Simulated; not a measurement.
The elements of this relaxed trial crystal are hidden behind letters.

```
lattice vectors (Å)
   3.5423    2.0452    3.2706
  -3.5423    2.0452    3.2706
   0.0000   -4.0903    3.2706
fractional positions
X 0.0000 0.0000 0.0000
Z 0.6401 0.6401 0.6401
Z 0.3599 0.3599 0.3599
Q 0.0000 0.5000 0.0000
Q 0.5000 0.0000 0.0000
Q 0.0000 0.0000 0.5000
```

Level of theory: DFT PBE, scalar-relativistic, plane waves, PAW. Cutoff 420 eV, Γ-centred 6×6×6 mesh (6-atom cell), Gaussian smearing of 0.10 eV, no spin polarisation.

| Item | Value |
| --- | --- |
| Space group | R-3m (No. 166) |
| Conventional cell | a = 7.085 Å, c = 9.812 Å |
| Volume per atom | 23.69 Å³ |
| Density | 7.12 g/cm³ |
| Formation energy | +0.22 eV/atom |
| Gap on the 6×6×6 mesh of the 6-atom cell | 0 eV (a metal) |

Energies are uncorrected and count from the elements' standard states at the same level.

Question: X is a d-block element of period 5, Z is a d-block element of period 6 and Q is a p-block element of period 3. Which elements are they?

Answer: X = Cd, Z = Hg, Q = S, so the formula is CdHg2S3. Density times volume gives a mean mass of 7.12 × 23.69/1.6605 = 101.6 u per atom, and this set has 101.6 u. Cd has 6 S at 2.62 Å; around Hg lie 1 Hg at 2.75 Å and 3 S at 2.79 Å; S is surrounded by 2 Cd at 2.62 Å and 2 Hg at 2.79 Å. Other sets within the hints have nearly the same mass, so mass alone doesn't settle it; this one was computed.

Spin–orbit coupling, which can matter for Hg, is left out. The cell is a metal run without spin; a magnetic state may lie lower. A structure relaxed within its symmetry needn't be a true minimum.

Wall times with 6 atoms in the input, where recorded: PBE single point, 5.5 s; PBE cell relaxation (2 runs), 69 s to 1.7 min each. They ran on one thread of Arm Neoverse N1. Launch command: `dft run input.yaml --threads 1 --pin off --max-ram 2560MiB --backend cpu --events-out ev --progress --plain --runs-dir out`. This isn't a like-for-like benchmark. The hosts were shared, so the times are rough. The program was a development build.
